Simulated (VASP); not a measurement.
# Ge (Fd-3m) in VASP: further runs, part 2 of 2

VASP 6.6.1. The steps go on from the part before.

**4. Relaxation of cell and atoms, LDA**

Input file INCAR:

```
SYSTEM = Ge
PREC = Accurate
ENCUT = 600
EDIFF = 1E-6
ISMEAR = 0
SIGMA = 0.03
LREAL = .FALSE.
LASPH = .TRUE.
NELM = 80
ALGO = Normal
ISIF = 3
LWAVE = .FALSE.
LCHARG = .FALSE.
IBRION = 2
NSW = 90
EDIFFG = -0.01
```

Input file KPOINTS:

```
regular mesh
0
G
  10 10 10
  0 0 0
```

Input file POSCAR:

```
Ge
1.0
    0.0000000000      2.8562926600      2.8562926600
    2.8562926600      0.0000000000      2.8562926600
    2.8562926600      2.8562926600      0.0000000000
Ge
2
Direct
    0.7500000000      0.7500000000      0.7500000000
    0.5000000000      0.5000000000      0.5000000000
```

Potentials or basis: VASP PAW LDA potentials, release 64 (Ge_d).

Run with:

```console
$ cat potpaw_LDA.64/Ge_d/POTCAR > POTCAR
$ mpirun -np 1 vasp_std > vasp.out
```

OUTCAR:

```text
SYSTEM = Ge
   PREC = Accurate
   ENCUT = 600
   EDIFF = 1E-6
   ISMEAR = 0
   LREAL = .FALSE.
   LASPH = .TRUE.
   NELM = 80
   ISIF = 3
   IBRION = 2
   NSW = 90
   EDIFFG = -0.01

 ion  position               nearest neighbor table
   1  0.750  0.750  0.750-   2 2.47   2 2.47   2 2.47   2 2.47
   2  0.500  0.500  0.500-   1 2.47   1 2.47   1 2.47   1 2.47

  LATTYP: Found a face centered cubic cell.
 ALAT       =     5.7125853200

  Lattice vectors:

 A1 = (   0.0000000000,   2.8562926600,   2.8562926600)
 A2 = (   2.8562926600,   0.0000000000,   2.8562926600)
 A3 = (   2.8562926600,   2.8562926600,   0.0000000000)

Analysis of symmetry for initial positions (statically):
=====================================================================
 Subroutine PRICEL returns:
 Original cell was already a primitive cell.

 Routine SETGRP: Setting up the symmetry group for a
 face centered cubic supercell.

 Subroutine GETGRP returns: Found 48 space group operations
 (whereof 24 operations were pure point group operations)
 out of a pool of 48 trial point group operations.

The static configuration has the point symmetry T_d .
 The point group associated with its full space group is O_h .

Analysis of symmetry for dynamics (positions and initial velocities):
=====================================================================
 Subroutine PRICEL returns:
 Original cell was already a primitive cell.

 Routine SETGRP: Setting up the symmetry group for a
 face centered cubic supercell.

 Subroutine GETGRP returns: Found 48 space group operations
 (whereof 24 operations were pure point group operations)
 out of a pool of 48 trial point group operations.

The dynamic configuration has the point symmetry T_d .
 The point group associated with its full space group is O_h .

 Subroutine INISYM returns: Found 48 space group operations
 (whereof 24 operations are pure point group operations),
 and found     1 'primitive' translations

----------------------------------------------------------------------------------------

                                     Primitive cell

  volume of cell :      46.6056

  direct lattice vectors                    reciprocal lattice vectors
     0.000000000  2.856292660  2.856292660    -0.175052090  0.175052090  0.175052090
     2.856292660  0.000000000  2.856292660     0.175052090 -0.175052090  0.175052090
     2.856292660  2.856292660  0.000000000     0.175052090  0.175052090 -0.175052090

  length of vectors
     4.039407818  4.039407818  4.039407818     0.303199114  0.303199114  0.303199114

  position of ions in fractional coordinates (direct lattice)
     0.750000000  0.750000000  0.750000000
     0.500000000  0.500000000  0.500000000

  ion indices of the primitive-cell ions
   primitive index   ion index
                 1           1
                 2           2

----------------------------------------------------------------------------------------

 KPOINTS: regular mesh

Automatic generation of k-mesh.
 Grid dimensions read from file:
 generate k-points for:   10   10   10

[... 44 lines left out ...]
 [... further k-points ...]
   k-points           NKPTS =     47   k-points in BZ     NKDIM =     47   number of bands    NBANDS=     18
   number of dos      NEDOS =    301   number of ions     NIONS =      2
   total plane-waves  NPLWV =  32768
   dimension x,y,z NGX =    32 NGY =   32 NGZ =   32
   dimension x,y,z NGXF=    64 NGYF=   64 NGZF=   64
   ions per type =               2
   NGX,Y,Z   is equivalent  to a cutoff of  13.17, 13.17, 13.17 a.u.
   NGXF,Y,Z  is equivalent  to a cutoff of  26.34, 26.34, 26.34 a.u.
 SYSTEM =  Ge
   PREC   = accura    normal or accurate (medium, high low for compatibility)
   ISTART =      0    job   : 0-new  1-cont  2-samecut
   ICHARG =      2    charge: 1-file 2-atom 10-const
   ISPIN  =      1    spin polarized calculation?
   LNONCOLLINEAR =      F non collinear calculations
   LSORBIT =      F    spin-orbit coupling
   LASPH  =      T    aspherical Exc in radial PAW
   ENCUT  =  600.0 eV  44.10 Ry    6.64 a.u.   8.07  8.07  8.07*2*pi/ulx,y,z
   NELM   =     80;   NELMIN=  2; NELMDL= -5     # of ELM steps
   EDIFF  = 0.1E-05   stopping-criterion for ELM
   LREAL  =      F    real-space projection
   EDIFFG = -.1E-01   stopping-criterion for IOM
   NSW    =     90    number of steps for IOM
   IBRION =      2    ionic relax: 0-MD 1-quasi-New 2-CG
   NFREE  =      1    steps in history (QN), initial steepest desc. (CG)
   ISIF   =      3    stress and relaxation
   ISYM   =      2    0-nonsym 1-usesym 2-fastsym
   POTIM  = 0.5000    time-step for ionic-motion
   TEBEG  =    0.0;   TEEND  =   0.0 temperature during run
   PSTRESS=    0.0 pullay stress
   NELECT =      28.0000    total number of electrons
   NUPDOWN=      -1.0000    fix difference up-down
   EMIN   =  10.00;   EMAX   =-10.00  energy-range for DOS
   EFERMI =   0.00;   METHOD = LEGACY
   ISMEAR =     0;   SIGMA  =   0.03  broadening in eV -4-tet -1-fermi 0-gaus
   EFERMI_NEDOS =   21; number of points for ismear=-14 and -15
   IALGO  =     38    algorithm
   IMIX   =      4    mixing-type and parameters
     AMIX     =   0.40;   BMIX     =  1.00
     AMIX_MAG =   1.60;   BMIX_MAG =  1.00
  volume/ion in A,a.u.               =      23.30       157.26
  Fermi-wavevector in a.u.,A,eV,Ry     =   1.381385  2.610440 25.962979  1.908225
  Thomas-Fermi vector in A             =   2.506174
   LORBIT       =      0    0 simple, 1 ext, 2 COOP (PROOUT), +10 PAW based schemes
   GGA     = CA    functional components
   LHFCALC =     F    Hartree Fock is set to
   AEXX    =    0.0000 exact exchange contribution
   IVDW    =     0    specifies the selected vdW correction
   LEPSILON=     F    determine dielectric tensor
   LRPA    =     F    only Hartree local field effects (RPA)
 conjugate gradient relaxation of ions
 non-spin polarized calculation
 Gauss-broadening in eV      SIGMA  =   0.03
  energy-cutoff  :      600.00
  volume of cell :       46.61
 maximum number of plane-waves:      1588
   NGX = 17   NGY = 17   NGZ = 17

--------------------------------------- Ionic step        1  -------------------------------------------

 number of electron      28.0000028 magnetization

 Free energy of the ion-electron system (eV)
  ---------------------------------------------------
  ext. energy  EPLUGINS =         0.00000000
  ---------------------------------------------------
  free energy    TOTEN  =       -10.36881976 eV

  energy without entropy =      -10.36872902  energy(sigma->0) =      -10.36877439

------------------------ aborting loop because EDIFF is reached ----------------------------------------

  FORCE on cell =-STRESS in cart. coord.  units (eV):
  Direction    XX          YY          ZZ          XY          YZ          ZX
  --------------------------------------------------------------------------------------
  -------------------------------------------------------------------------------------
  Total       -0.8472232     -0.8472232     -0.8472232      0.0000000      0.0000000      0.0000000
  in kB      -29.1252941    -29.1252941    -29.1252941      0.0000000      0.0000000      0.0000000
  external PRESSURE =     -29.1252941 kB  Pullay stress =       0.0000000 kB
[... 203 lines left out ...]
--------------------------------------- Ionic step        7  -------------------------------------------

 number of electron      27.9999996 magnetization

 Free energy of the ion-electron system (eV)
  ---------------------------------------------------
  ext. energy  EPLUGINS =         0.00000000
  ---------------------------------------------------
  free energy    TOTEN  =       -10.38903085 eV

  energy without entropy =      -10.38897754  energy(sigma->0) =      -10.38900420

 E-fermi :   4.9025     XC(G=0): -10.3661

 val. band max:        4.8934673006   @ k =   0.0000   0.0000   0.0000
 cond. band min:       5.0027873933   @ k =   0.5000   0.0000   0.0000
 fundamental gap:      0.1093200927
 Fermi energy:         4.9025084660

 k-point     1 :       0.0000    0.0000    0.0000
  band No.  band energies     occupation
      1     -20.0776      2.00000
      2     -20.0776      2.00000
      3     -20.0776      2.00000
      4     -20.0396      2.00000
      5     -20.0396      2.00000
      6     -19.8198      2.00000
[... 481 lines left out ...]
      5     -19.9529      2.00000
      6     -19.9279      2.00000
[... 10 lines left out ...]
     17      11.5827      0.00000
     18      12.1454      0.00000

 [... further k-points ...]

------------------------ aborting loop because EDIFF is reached ----------------------------------------

  FORCE on cell =-STRESS in cart. coord.  units (eV):
  Direction    XX          YY          ZZ          XY          YZ          ZX
  --------------------------------------------------------------------------------------
  -------------------------------------------------------------------------------------
  Total        0.0178198      0.0178198      0.0178198     -0.0000000     -0.0000000      0.0000000
  in kB        0.6410547      0.6410547      0.6410547     -0.0000000     -0.0000000      0.0000000
  external PRESSURE =       0.6410547 kB  Pullay stress =       0.0000000 kB
[... 17 lines left out ...]
  FREE ENERGIE OF THE ION-ELECTRON SYSTEM (eV)
  ---------------------------------------------------
  free  energy   TOTEN  =       -10.3890308514 eV

  energy  without entropy=      -10.3889775437  energy(sigma->0) =      -10.38900420

 reached required accuracy - stopping structural energy minimisation
```

OSZICAR:

```text
N       E                     dE             d eps       ncg     rms          rms(c)
DAV:   1     0.172537346861E+03    0.17254E+03   -0.16689E+04  1714   0.449E+03
DAV:   2     0.125024229861E+02   -0.16003E+03   -0.15703E+03  1692   0.570E+02
DAV:   3    -0.979628270873E+01   -0.22299E+02   -0.22118E+02  1836   0.156E+02
[... 49 lines left out ...]
DAV:   1    -0.103897519124E+02   -0.76439E-03   -0.99505E-03  2236   0.210E+00    0.157E-01
DAV:   2    -0.103892132223E+02    0.53869E-03   -0.76245E-04  2202   0.591E-01    0.776E-02
DAV:   3    -0.103890434340E+02    0.16979E-03   -0.27967E-04  2226   0.315E-01    0.190E-02
DAV:   4    -0.103890311423E+02    0.12292E-04   -0.32817E-05  2168   0.122E-01    0.411E-03
DAV:   5    -0.103890308514E+02    0.29092E-06   -0.23403E-06   884   0.325E-02
   7 F= -.10389031E+02 E0= -.10389004E+02  d E =0.618801E-05
```

CONTCAR:

```text
Ge
   1.00000000000000
     0.0000000000000000    2.8133874790623468    2.8133874790623468
     2.8133874790623468   -0.0000000000000000    2.8133874790623468
     2.8133874790623468    2.8133874790623468    0.0000000000000000
  Ge
     2
Direct
     0.7500000000000000    0.7500000000000000    0.7500000000000000
     0.5000000000000000    0.5000000000000000    0.5000000000000000

  0.00000000E+00  0.00000000E+00  0.00000000E+00
  0.00000000E+00  0.00000000E+00  0.00000000E+00
```

It took 45 s on 1 thread of Intel Xeon 6975P-C (Granite Rapids), shared host; peak memory 0.18 GiB.

Results:

* Free energy: -10.3890 eV
* Relaxed volume: 22.27 Å³/atom
* Relaxed cell: a = 3.979 Å, b = 3.979 Å, c = 3.979 Å, α = 60.00°, β = 60.00°, γ = 60.00°
* Space group after relaxing (to 0.05 Å): Fd-3m (No. 227)
* Energy gained by relaxing: 10.1 meV/atom
* Ionic steps: 7
* Pressure after relaxing: 0.1 GPa
* Band gap on the k mesh: none (metal or under the smearing width)

The path:
| step | energy change (eV) | largest force (eV/Å) | pressure (GPa) | volume (Å³) |
| --- | --- | --- | --- | --- |
| 1 | 0.0000 | 0.0000 | -2.91 | 46.61 |
| 2 | -0.0178 | 0.0000 | 0.86 | 43.81 |
| 3 | -0.0202 | 0.0000 | 0.17 | 44.45 |
| 4 | -0.0202 | 0.0000 | -0.30 | 44.56 |
| 5 | -0.0202 | 0.0000 | 0.14 | 44.49 |
| 6 | -0.0202 | 0.0000 | -0.39 | 44.60 |
| 7 | -0.0202 | 0.0000 | 0.06 | 44.54 |

Final structure:
```yaml
crystal:
  lattice:
    - [0.00000, 2.81339, 2.81339]
    - [2.81339, 0.00000, 2.81339]
    - [2.81339, 2.81339, 0.00000]
  atoms:
    - { symbol: Ge, position: [0.75000, 0.75000, 0.75000] }
    - { symbol: Ge, position: [0.50000, 0.50000, 0.50000] }
```

Caveat: this crystal is a semiconductor, whose small gap the functional closes, so the metal is an error of the method.
